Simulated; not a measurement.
# How the conductance of Os/LiF/Pt changes with thickness

Aim: the conductance of Os/LiF/Pt junctions as the barrier thickens. The lower electrode is Os hcp(0001), the upper one Pt fcc(111); the barrier is LiF rock salt(111) (F and F faces). In the first transport cell, after relaxation, the nearest pair of electrode and barrier is Os–F at 2.07 Å, along the normal, at the lower face and Pt–F at 2.15 Å, along the normal, at the upper one. All share a net of side 2.75 Å, which strains the lower electrode by +0.0 %, the upper one by -2.0 % and the barrier by -4.5 %, against typed lattice constants near PBE's. The first steps treat the bulk electrodes alone.

Calculated with an electronic-structure code; PBE DFT, plane waves, PAW files, in the first sound run; inputs show where later runs differ.

## (1) Set-up

Symmetry: P6_3/mmc, No. 194, hexagonal system. Conventional cell: a = 2.750 Å, b = 2.750 Å, c = 4.350 Å, α = 90.00°, β = 90.00°, γ = 120.00°. Nearest to Os lie 12 Os at 2.69 to 2.75 Å.

## (2) Layer spacing of the electrode, 2 atoms, electrode Os hcp(0001)

The electrode is held to the junction's net and relaxed along the normal; its spacing is used for the ideal lead layers.

The input, input.yaml:

```yaml
crystal:
  lattice:
    - [2.75, 0.0, 0.0]
    - [-1.375, 2.3815698604, 0.0]
    - [0.0, 0.0, 4.35]
  atoms:
    - { symbol: Os, position: [0.0, 0.0, 0.0] }
    - { symbol: Os, position: [0.3333333333, 0.6666666667, 0.5] }
kpoints:
  mp_grid: { grid: [18, 18, 7] }
scf:
  occupations: { method: fermi_dirac, width: 0.1 }
  max_iter: 150
hamiltonian:
  xc: pbe
relax:
  f_tol: 0.01
  max_steps: 40
  cell: { fix: [a, b, angles] }
```

Run with:

```
$ dft run input.yaml --threads 4 --pin off --max-ram 10240MiB --backend cpu --events-out ev --progress --plain --runs-dir out
```

Numbers of over 12 decimals in the logs are rounded to 6 here.

Log:

```text
Engine: dft, aarch64-unknown-linux-gnu
Pseudopotentials: kind: paw
Pseudopotential: Os, paw, valence charge 16, recommended cutoff 420 eV (normal), Os.paw
Functional definition: PBE
  parameter kappa = 0.804
  parameter beta = 0.066725
  exchange = pbe_x(kappa = kappa, mu = beta*pi^2/3)
  correlation = pbe_c(beta = beta)
Crystal: 2 atoms, lattice volume = 28.490 Å³
Basis set: ecut = 420 eV, 573 PW (Γ), exchange–correlation on 40×40×60 points (8 copies of the dense FFT grid, shifted against one another)
Bands: 20, of which v1, the nominal top of the filled ones, is band 16 counted from 1 (15 counted from 0)
Symmetry: 24 space group operations
Space group: P63/mmc (ITA 194), of the structure as read, at distance tolerance 3.1e-5 Å
k-points: 148 of 2268
Non-local potential: Os, projectors of the file, l = 0: 3, l = 1: 2, l = 2: 2, l = 3: 1
PAW form: soft (Blöchl's): semilocal exchange-correlation on the pseudo side does not see the compensation charge
PAW one-centre angular grid: Os, 590 points (default); XC on 64 Gauss nodes
Initial density: superposition of atomic densities (neutral atoms: chi_scale 0, normalization atom), corrected by the library's trained network
Initial wavefunctions: pseudopotential atomic-orbital guess
Functional: x = pbe(κ = 0.804, μ = 0.219515), c = pbe(β = 0.066725)
SCF iter   1: F=—  HF=-22769.108545 eV  |F-HF|=—  |Δ(HF+E_count)|=         —  Δρ=9.17e-3  dr2=8.54e-3  ethr=1.77e-3  ⟨swp⟩=4.6  Hψ=11513  notcnv=0
preconditioner: auto → none  [metal: Δε(μ)=0.039 eV  Ē_g=6.710 eV  σ=0.100 eV  W_gap=0.10  n_scr=8 (ndim 8)  ℏωp=27.8 eV  f_vac=0.000  D(μ)=1.34/eV (n_scr^D=10)  sad-step TF]
SCF iter   2: F=—  HF=-22769.111787 eV  |F-HF|=—  |Δ(HF+E_count)|=   3.24e-3  Δρ=5.38e-3  dr2=2.90e-3  ethr=2.67e-5  ⟨swp⟩=1.9  Hψ=5030  notcnv=0
SCF iter   3: F=—  HF=-22769.113310 eV  |F-HF|=—  |Δ(HF+E_count)|=   1.52e-3  Δρ=2.40e-4  dr2=8.39e-6  ethr=9.07e-6  ⟨swp⟩=2.0  Hψ=4162  notcnv=0
SCF iter   4: F=—  HF=-22769.113288 eV  |F-HF|=—  |Δ(HF+E_count)|=   2.23e-5  Δρ=4.52e-5  dr2=2.98e-7  ethr=2.62e-8  ⟨swp⟩=2.1  Hψ=4267  notcnv=0
iter 5 did not close the SCF: its close was put off for the readings that it lacked (scf_convergence_deferred on its scf_iter line)
SCF iter   5: F=-22769.113288 eV  HF=-22769.113288 eV  |F-HF|=1.06e-9  |Δ(HF+E_count)|=   1.42e-8  Δρ=5.74e-6  dr2=4.63e-9  ethr=9.31e-10  ⟨swp⟩=2.1  Hψ=4318  notcnv=0
SCF iter   6: F=-22769.113288 eV  HF=-22769.113288 eV  |F-HF|=1.24e-10  |Δ(HF+E_count)|=  1.46e-10  Δρ=1.33e-6  dr2=2.54e-10  ethr=1.45e-11  ⟨swp⟩=1.1  Hψ=9469  notcnv=0
SCF 1 converged in 6 iterations: F = -22769.113288 eV  dr2 = 2.54e-10
  greatest PAW one-centre occupation: 1.000 electrons in one spin orbital (limit 2), on the Os atom at site 1 (counted from 0), in its partial waves of l = 0
relax step   1: F+E_penalty+E_count = -22769.11328757 eV  Δ(F+E_penalty+E_count) = +0.000e0 eV  max|allowed force component| = 6.939e-17 eV/Å  Δτ_max = 0.0000 Å  P = +1.026 GPa  Ω = 28.490 Å³  fix = [a, b, alpha, beta, gamma]  reactions: a +1.319, b +1.319 GPa  (6 SCF iters, dr2 threshold 1.00e-7 eV, accepted)
Crystal: 2 atoms, lattice volume = 28.531 Å³
Initial density: handed on by an earlier stage of this run
Initial wavefunctions: those handed on with the density
iter 1 solved again at ethr=6.06e-9 eV; its pass at ethr=3.10e-3 eV (dr2=1.94e-6 eV) is discarded
SCF iter   1: F=—  HF=-22769.113249 eV  |F-HF|=—  |Δ(HF+E_count)|=         —  Δρ=1.42e-4  dr2=4.22e-6  ethr=6.06e-9  ⟨swp⟩=3.0  Hψ=16198  notcnv=0
preconditioner: auto → none  [metal: Δε(μ)=0.035 eV  Ē_g=6.683 eV  σ=0.100 eV  W_gap=0.09  n_scr=8 (ndim 8)  ℏωp=27.8 eV  f_vac=0.000  D(μ)=1.34/eV (n_scr^D=10)]
SCF iter   2: F=—  HF=-22769.113225 eV  |F-HF|=—  |Δ(HF+E_count)|=   2.39e-5  Δρ=5.79e-5  dr2=4.49e-7  ethr=6.06e-9  ⟨swp⟩=2.2  Hψ=4309  notcnv=0
iter 3 did not close the SCF: its close was put off for the readings that it lacked (scf_convergence_deferred on its scf_iter line)
SCF iter   3: F=-22769.113225 eV  HF=-22769.113225 eV  |F-HF|=5.97e-9  |Δ(HF+E_count)|=   2.25e-8  Δρ=1.21e-5  dr2=1.28e-8  ethr=1.40e-9  ⟨swp⟩=2.1  Hψ=3810  notcnv=0
iter 4 did not close the SCF: its close was put off for the readings that it lacked (scf_convergence_deferred on its scf_iter line)
SCF iter   4: F=-22769.113225 eV  HF=-22769.113225 eV  |F-HF|=7.28e-12  |Δ(HF+E_count)|=   6.62e-9  Δρ=9.89e-7  dr2=7.78e-11  ethr=4.01e-11  ⟨swp⟩=2.1  Hψ=4596  notcnv=0
iter 5 did not close the SCF: its close was put off for the readings that it lacked (scf_convergence_deferred on its scf_iter line)
SCF iter   5: F=-22769.113225 eV  HF=-22769.113225 eV  |F-HF|=1.09e-11  |Δ(HF+E_count)|=  1.82e-11  Δρ=1.77e-7  dr2=6.29e-12  ethr=1.00e-12  ⟨swp⟩=1.5  Hψ=3573  notcnv=0
SCF iter   6: F=-22769.113225 eV  HF=-22769.113225 eV  |F-HF|=3.64e-12  |Δ(HF+E_count)|=  7.28e-12  Δρ=2.60e-8  dr2=7.75e-14  ethr=1.00e-12  ⟨swp⟩=1.0  Hψ=6512  notcnv=0
SCF 2 converged in 6 iterations: F = -22769.113225 eV  dr2 = 7.75e-14
relax step   2: F+E_penalty+E_count = -22769.11322481 eV  Δ(F+E_penalty+E_count) = +6.276e-5 eV  max|allowed force component| = 5.089e-17 eV/Å  Δτ_max = 0.0000 Å  P = +0.418 GPa  Ω = 28.531 Å³  energy of the carried Pulay correction = -2.394e-5 eV  fix = [a, b, alpha, beta, gamma]  (6 SCF iters, dr2 threshold 2.00e-7 eV, rejected (line search))
Crystal: 2 atoms, lattice volume = 28.505 Å³
iter 1 solved again at ethr=2.39e-9 eV; its pass at ethr=3.10e-3 eV (dr2=7.65e-7 eV) is discarded
SCF iter   1: F=—  HF=-22769.113323 eV  |F-HF|=—  |Δ(HF+E_count)|=         —  Δρ=8.93e-5  dr2=1.66e-6  ethr=2.39e-9  ⟨swp⟩=3.0  Hψ=16197  notcnv=0
preconditioner: auto → none  [metal: Δε(μ)=0.038 eV  Ē_g=6.692 eV  σ=0.100 eV  W_gap=0.09  n_scr=8 (ndim 8)  ℏωp=27.8 eV  f_vac=0.000  D(μ)=1.34/eV (n_scr^D=10)]
SCF iter   2: F=—  HF=-22769.113300 eV  |F-HF|=—  |Δ(HF+E_count)|=   2.34e-5  Δρ=3.62e-5  dr2=1.77e-7  ethr=2.39e-9  ⟨swp⟩=2.3  Hψ=4465  notcnv=0
SCF iter   3: F=—  HF=-22769.113300 eV  |F-HF|=—  |Δ(HF+E_count)|=   7.65e-9  Δρ=7.49e-6  dr2=4.92e-9  ethr=5.54e-10  ⟨swp⟩=2.1  Hψ=3868  notcnv=0
SCF iter   4: F=—  HF=-22769.113300 eV  |F-HF|=—  |Δ(HF+E_count)|=   2.50e-9  Δρ=6.06e-7  dr2=2.73e-11  ethr=1.54e-11  ⟨swp⟩=2.1  Hψ=4609  notcnv=0
iter 5 did not close the SCF: its close was put off for the readings that it lacked (scf_convergence_deferred on its scf_iter line)
SCF iter   5: F=-22769.113300 eV  HF=-22769.113300 eV  |F-HF|=3.64e-12  |Δ(HF+E_count)|=  1.82e-11  Δρ=9.72e-8  dr2=1.92e-12  ethr=1.00e-12  ⟨swp⟩=1.0  Hψ=2960  notcnv=0
iter 6 did not close the SCF: its close was put off for the readings that it lacked (scf_convergence_deferred on its scf_iter line)
SCF iter   6: F=-22769.113300 eV  HF=-22769.113300 eV  |F-HF|=3.64e-12  |Δ(HF+E_count)|=  7.28e-12  Δρ=1.72e-8  dr2=4.12e-14  ethr=1.00e-12  ⟨swp⟩=1.0  Hψ=2960  notcnv=0
iter 7 did not close the SCF: its close was put off for the readings that it lacked (scf_convergence_deferred on its scf_iter line)
SCF iter   7: F=-22769.113300 eV  HF=-22769.113300 eV  |F-HF|=7.28e-12  |Δ(HF+E_count)|=  1.09e-11  Δρ=3.50e-9  dr2=3.04e-15  ethr=1.00e-12  ⟨swp⟩=1.0  Hψ=2960  notcnv=0
iter 8 did not close the SCF: its close was put off for the readings that it lacked (scf_convergence_deferred on its scf_iter line)
SCF iter   8: F=-22769.113300 eV  HF=-22769.113300 eV  |F-HF|=1.46e-11  |Δ(HF+E_count)|=  1.09e-11  Δρ=7.36e-10  dr2=1.45e-16  ethr=1.00e-12  ⟨swp⟩=1.0  Hψ=2960  notcnv=0
SCF iter   9: F=-22769.113300 eV  HF=-22769.113300 eV  |F-HF|=0.00e0  |Δ(HF+E_count)|=  1.09e-11  Δρ=1.84e-10  dr2=8.62e-18  ethr=1.00e-12  ⟨swp⟩=2.0  Hψ=7299  notcnv=0
SCF 3 converged in 9 iterations: F = -22769.113300 eV  dr2 = 8.62e-18
relax step   3: F+E_penalty+E_count = -22769.11329991 eV  Δ(F+E_penalty+E_count) = -1.234e-5 eV  max|allowed force component| = 1.018e-16 eV/Å  Δτ_max = 0.0000 Å  P = +0.798 GPa  Ω = 28.505 Å³  energy of the carried Pulay correction = -8.957e-6 eV  fix = [a, b, alpha, beta, gamma]  reactions: a +1.198, b +1.198 GPa  (9 SCF iters, accepted)
Initial wavefunctions: pseudopotential atomic-orbital guess (no wavefunctions were taken with the density)
iter 1 solved again at ethr=7.65e-9 eV; its pass at ethr=3.10e-3 eV (dr2=2.45e-6 eV) is discarded
SCF iter   1: F=—  HF=-22769.113332 eV  |F-HF|=—  |Δ(HF+E_count)|=         —  Δρ=2.39e-6  dr2=2.64e-10  ethr=7.65e-9  ⟨swp⟩=3.2  Hψ=20646  notcnv=0
preconditioner: auto → none  [metal: Δε(μ)=0.038 eV  Ē_g=6.691 eV  σ=0.100 eV  W_gap=0.09  n_scr=8 (ndim 8)  ℏωp=27.8 eV  f_vac=0.000  D(μ)=1.34/eV (n_scr^D=10)]
SCF iter   2: F=—  HF=-22769.113309 eV  |F-HF|=—  |Δ(HF+E_count)|=   2.30e-5  Δρ=9.04e-7  dr2=3.41e-11  ethr=1.00e-12  ⟨swp⟩=3.0  Hψ=6221  notcnv=0
iter 3 did not close the SCF: its close was put off for the readings that it lacked (scf_convergence_deferred on its scf_iter line)
SCF iter   3: F=-22769.113309 eV  HF=-22769.113309 eV  |F-HF|=7.28e-12  |Δ(HF+E_count)|=  1.09e-11  Δρ=2.28e-7  dr2=2.22e-12  ethr=1.00e-12  ⟨swp⟩=1.0  Hψ=2960  notcnv=0
iter 4 did not close the SCF: its close was put off for the readings that it lacked (scf_convergence_deferred on its scf_iter line)
SCF iter   4: F=-22769.113309 eV  HF=-22769.113309 eV  |F-HF|=1.82e-11  |Δ(HF+E_count)|=  7.28e-12  Δρ=4.60e-8  dr2=1.10e-13  ethr=1.00e-12  ⟨swp⟩=1.0  Hψ=2960  notcnv=0
iter 5 did not close the SCF: its close was put off for the readings that it lacked (scf_convergence_deferred on its scf_iter line)
SCF iter   5: F=-22769.113309 eV  HF=-22769.113309 eV  |F-HF|=7.28e-12  |Δ(HF+E_count)|=  3.64e-12  Δρ=7.96e-9  dr2=8.77e-15  ethr=1.00e-12  ⟨swp⟩=1.0  Hψ=2960  notcnv=0
iter 6 did not close the SCF: its close was put off for the readings that it lacked (scf_convergence_deferred on its scf_iter line)
SCF iter   6: F=-22769.113309 eV  HF=-22769.113309 eV  |F-HF|=7.28e-12  |Δ(HF+E_count)|=  7.28e-12  Δρ=1.71e-9  dr2=3.12e-16  ethr=1.00e-12  ⟨swp⟩=1.0  Hψ=2960  notcnv=0
SCF iter   7: F=-22769.113309 eV  HF=-22769.113309 eV  |F-HF|=3.64e-12  |Δ(HF+E_count)|=    0.00e0  Δρ=4.66e-10  dr2=1.29e-17  ethr=1.00e-12  ⟨swp⟩=1.9  Hψ=6987  notcnv=0
SCF 4 converged in 7 iterations: F = -22769.113309 eV  dr2 = 1.29e-17
relax step   4: F+E_penalty+E_count = -22769.11330877 eV  Δ(F+E_penalty+E_count) = -8.855e-6 eV  max|allowed force component| = 1.018e-16 eV/Å  Δτ_max = 0.0000 Å  P = +0.798 GPa  Ω = 28.505 Å³  fix = [a, b, alpha, beta, gamma]  reactions: a +1.197, b +1.197 GPa  stress off target by 2.20e-3 GPa on what of the cell is left free  SCF on the basis re-selected at this cell (its energy is not comparable with the rows above)  (7 SCF iters)
basis re-selected at this cell: Δ(F+E_penalty+E_count) = -8.855e-6 eV, ΔP = -0.001 GPa vs the last step (what re-selecting the basis moved, of the pressure what is left beyond the Pulay correction that the steps carried, after the strain that the cell walked since its last selection, with what the two solves' SCF thresholds leave and, on support functions, any second-order correction that the steps lacked; it is no m [...]
SCF converged after 7 iterations
Free energy (F): -22769.113309 eV
Harris-Foulkes:  -22769.113309 eV  (|F-HF|=3.64e-12)
Internal energy: -22769.069987 eV  (E = F + TS)
E sigma→0 (E₀):  -22769.091648 eV
Entropy (-TS):   -0.043322 eV (-21.661 meV/atom)
Fermi energy:    25.468979 eV
--- Per-component energies (eV) ---
  E_band       = -146.216692
  E_kinetic    = 1123.200815
  E_local      = -1603.113594  (includes V_loc(G=0)·N_el)
  E_nonlocal   = -4.074113
  E_hartree    = 662.327791
  E_xc         = -533.426208
  E_vxc        = -568.146090  (∫ρ·V_xc dr)
  E_paw        = -18023.426234  (= ΣΔE_a)
  E_vpaw       = -418.739104  (= ΣTr[D̂ρ^β])
  E_aug_tail   = -0.000188  (compensation charges beyond the density's cutoff)
  E_ewald      = -4390.558256
  E_smearing   = -0.043322  (= −TS)
  E_closure    = 0.000000  (closes the sum)
  Σ components = -22769.113309   (vs F -22769.113309, Δ=0.00e0)
--- Forces (eV/Å), atoms counted from 1 ---
  atom   1  Os    -0.00000000     0.00000000     0.00000000
  atom   2  Os     0.00000000    -0.00000000     0.00000000
  max |Σ_I F_I| component: 1.85e-17 eV/Å
--- Stress (GPa, compression-positive) ---
        1.197367      -0.000000       0.000000
        0.000000       1.197367       0.000000
        0.000000       0.000000      -0.002196
  P = ⅓ Tr σ = 0.7975 GPa (7.975 kbar)
--- Relaxed structure (3 steps of the walk, 2 accepted, 1 SCFs on fresh bases) ---
  F+E_penalty+E_count = -22769.11330877 eV   max|allowed force component| = 1.018e-16 eV/Å   (the final SCF, on the basis selected at the relaxed cell)
  cell:  # Å, volume = 28.5051 Å³
    - [2.750000, 0, 0.0]
    - [-1.375000, 2.381570, 0.0]
    - [0.0, 0.0, 4.352375]
  atoms:
    - { symbol: Os, position: [9.251858539620026e-18, -5.0885221963063406e-17, 0.0] }
    - { symbol: Os, position: [0.333333, 0.666667, 0.5] }
```

Wall time 3.9 s (4 threads of Arm Neoverse V1, shared host); peak memory 0.37 GiB; 15 s of CPU time.

Little changed from the start: no atom moved by 0.005 Å and no cell edge by 0.1 %.

This step gave:

```
free energy  : -22769.1133 eV
Fermi energy : 25.47 eV
pressure     : 0.7975 GPa
```

## (3) The strained electrode, 3 atoms, electrode Pt fcc(111)

System of this step: Pt. It takes space group R-3m (No. 166, trigonal). Conventional cell: a = 2.750 Å, b = 2.750 Å, c = 6.974 Å, α = 90.00°, β = 90.00°, γ = 120.00°. Nearest to Pt lie 12 Pt at 2.75 to 2.82 Å.

The electrode is held to the junction's net and relaxed along the normal; its spacing is used for the ideal lead layers.

input.yaml, the sections that differ from step 2:

```yaml
crystal:
  lattice:
    - [2.75, 0.0, 0.0]
    - [-1.375, 2.3815698604, 0.0]
    - [0.0, 0.0, 6.9743431454]
  atoms:
    - { symbol: Pt, position: [0.0, 0.0, 0.0] }
    - { symbol: Pt, position: [0.3333333333, 0.6666666667, 0.3333333333] }
    - { symbol: Pt, position: [0.6666666667, 0.3333333333, 0.6666666667] }
kpoints:
  mp_grid: { grid: [18, 18, 5] }
# scf, hamiltonian, relax: as in step 2
```

Log:

```text
[...]
Crystal: 3 atoms, lattice volume = 45.677 Å³
Basis set: ecut = 420 eV, 881 PW (Γ), exchange–correlation on 40×40×96 points (8 copies of the dense FFT grid, shifted against one another)
Bands: 33, of which v1, the nominal top of the filled ones, is band 27 counted from 1 (26 counted from 0)
Symmetry: 36 space group operations
[...]
k-points: 165 of 1620
[...]
SCF iter   1: F=—  HF=-37569.079264 eV  |F-HF|=—  |Δ(HF+E_count)|=         —  Δρ=3.15e-3  dr2=8.47e-4  ethr=1.77e-3  ⟨swp⟩=5.2  Hψ=19175  notcnv=0
[...]
SCF iter   6: F=-37569.083239 eV  HF=-37569.083239 eV  |F-HF|=1.31e-10  |Δ(HF+E_count)|=   2.63e-9  Δρ=2.28e-6  dr2=1.88e-9  ethr=2.68e-11  ⟨swp⟩=1.9  Hψ=16434  notcnv=0
SCF 1 converged in 6 iterations: F = -37569.083239 eV  dr2 = 1.88e-9
[...]
relax step   1: F+E_penalty+E_count = -37569.08323912 eV  Δ(F+E_penalty+E_count) = +0.000e0 eV  max|allowed force component| = 4.598e-28 eV/Å  Δτ_max = 0.0000 Å  P = +7.968 GPa  Ω = 45.677 Å³  fix = [a, b, alpha, beta, gamma]  reactions: a +10.013, b +10.013 GPa  (6 SCF iters, dr2 threshold 1.00e-7 eV, accepted)
Crystal: 3 atoms, lattice volume = 46.627 Å³
Basis set: ecut = 420 eV, 905 PW (Γ), exchange–correlation on 40×40×96 points (8 copies of the dense FFT grid, shifted against one another)
[...]
SCF iter   6: F=-37569.085166 eV  HF=-37569.085166 eV  |F-HF|=3.49e-10  |Δ(HF+E_count)|=   9.02e-9  Δρ=3.03e-6  dr2=3.42e-9  ethr=1.21e-10  ⟨swp⟩=1.9  Hψ=15431  notcnv=0
SCF 2 converged in 6 iterations: F = -37569.085166 eV  dr2 = 3.42e-9
relax step   2: F+E_penalty+E_count = -37569.08516553 eV  Δ(F+E_penalty+E_count) = -1.926e-3 eV  max|allowed force component| = 1.460e-26 eV/Å  Δτ_max = 0.0000 Å  P = +2.876 GPa  Ω = 46.627 Å³  energy of the carried Pulay correction = -4.226e-4 eV  fix = [a, b, alpha, beta, gamma]  reactions: a +5.741, b +5.741 GPa  (6 SCF iters, dr2 threshold 3.00e-7 eV, accepted)
Crystal: 3 atoms, lattice volume = 46.224 Å³
[...]
SCF iter   6: F=-37569.089190 eV  HF=-37569.089190 eV  |F-HF|=5.09e-11  |Δ(HF+E_count)|=  7.42e-10  Δρ=1.23e-6  dr2=4.94e-10  ethr=1.61e-11  ⟨swp⟩=1.0  Hψ=14132  notcnv=0
SCF 3 converged in 6 iterations: F = -37569.089190 eV  dr2 = 4.94e-10
relax step   3: F+E_penalty+E_count = -37569.08919006 eV  Δ(F+E_penalty+E_count) = -4.025e-3 eV  max|allowed force component| = 8.171e-28 eV/Å  Δτ_max = 0.0000 Å  P = +4.926 GPa  Ω = 46.224 Å³  energy of the carried Pulay correction = -2.447e-4 eV  fix = [a, b, alpha, beta, gamma]  reactions: a +7.473, b +7.473 GPa  (6 SCF iters, dr2 threshold 3.00e-7 eV, accepted)
[...]
relax step   4: F+E_penalty+E_count = -37569.08921405 eV  Δ(F+E_penalty+E_count) = -2.399e-5 eV  max|allowed force component| = 2.538e-28 eV/Å  Δτ_max = 0.0000 Å  P = +5.060 GPa  Ω = 46.199 Å³  energy of the carried Pulay correction = -2.334e-4 eV  fix = [a, b, alpha, beta, gamma]  reactions: a +7.586, b +7.586 GPa  (6 SCF iters, dr2 threshold 7.13e-8 eV, accepted)
[...]
SCF iter   8: F=-37569.089433 eV  HF=-37569.089433 eV  |F-HF|=2.18e-11  |Δ(HF+E_count)|=  1.46e-11  Δρ=3.78e-10  dr2=4.28e-17  ethr=1.00e-12  ⟨swp⟩=1.8  Hψ=12927  notcnv=0
SCF 5 converged in 8 iterations: F = -37569.089433 eV  dr2 = 4.28e-17
relax step   5: F+E_penalty+E_count = -37569.08943254 eV  Δ(F+E_penalty+E_count) = -2.185e-4 eV  max|allowed force component| = 2.190e-29 eV/Å  Δτ_max = 0.0000 Å  P = +5.055 GPa  Ω = 46.199 Å³  fix = [a, b, alpha, beta, gamma]  reactions: a +7.583, b +7.583 GPa  stress off target by 1.69e-4 GPa on what of the cell is left free  SCF on the basis re-selected at this cell (its energy is not comparable with the rows above)  (8 SCF iters)
[...]
SCF converged after 8 iterations
Free energy (F): -37569.089433 eV
[...]
Internal energy: -37568.926614 eV  (E = F + TS)
E sigma→0 (E₀):  -37569.008024 eV
Entropy (-TS):   -0.162818 eV (-54.273 meV/atom)
Fermi energy:    22.764852 eV
[...]
--- Stress (GPa, compression-positive) ---
        7.582684      -0.000000      -0.000000
        0.000000       7.582684      -0.000000
        0.000000      -0.000000      -0.000169
  P = ⅓ Tr σ = 5.0551 GPa (50.551 kbar)
--- Relaxed structure (4 steps of the walk, 4 accepted, 1 SCFs on fresh bases) ---
[...]
cell:  # Å, volume = 46.1990 Å³
    - [2.750000, 0, 0]
    - [-1.375000, 2.381570, 0]
    - [0, 0, 7.054017]
  atoms:
    - { symbol: Pt, position: [0, 0, 0] }
    - { symbol: Pt, position: [0.333333, 0.666667, 0.333333] }
    - { symbol: Pt, position: [0.666667, 0.333333, 0.666667] }
```

Wall time 11 s (4 threads); peak memory 0.52 GiB; 43 s of CPU time.

Step by step:

| step | energy less that of the first step (eV) | largest force component (eV/Å) | pressure (GPa) | volume (Å³) |
| --- | --- | --- | --- | --- |
| 1 | 0.0000 | 0.0000 | 7.97 | 45.68 |
| 2 | -0.0019 | 0.0000 | 2.88 | 46.63 |
| 3 | -0.0060 | 0.0000 | 4.93 | 46.22 |
| 4 | -0.0060 | 0.0000 | 5.06 | 46.20 |
| 5* | -0.0062 | 0.0000 | 5.06 | 46.20 |

Relaxation steps marked * repeat the geometry before them on a plane-wave basis chosen anew for their cell, so energy and pressure can jump there.

Forces are held to the 36 operations that the run works with; a distortion that breaks them can't arise in this run.

| conventional cell, symmetrised | before | after | change |
| --- | --- | --- | --- |
| a (Å) | 2.750 | 2.750 | -0.0 % |
| b (Å) | 2.750 | 2.750 | -0.0 % |
| c (Å) | 6.974 | 7.054 | +1.1 % |
| volume (Å³/atom) | 15.23 | 15.40 | +1.1 % |

The relaxed structure:

```xyz
3
Lattice="2.7500 0.0000 0.0000 -1.3750 2.3816 0.0000 0.0000 0.0000 7.0540" Properties=species:S:1:pos:R:3 pbc="T T T"
Pt    0.0000    0.0000    0.0000
Pt    0.0000    1.5877    2.3513
Pt    1.3750    0.7939    4.7027
```

This step gave:

```
free energy  : -37569.0894 eV
Fermi energy : 22.76 eV
pressure     : 5.055 GPa
```

(Continued in part 2 of 6.)

[Logs are printed without paths, hosts, clocks, repeated set-up lines and the standing remarks that a program may print on its own settings, such as how far it seeks lower states.]

[Hosts, paths, dates, database ids (printed as entryN), source tags and the programs' standing remarks are cut or masked in the printed files.]
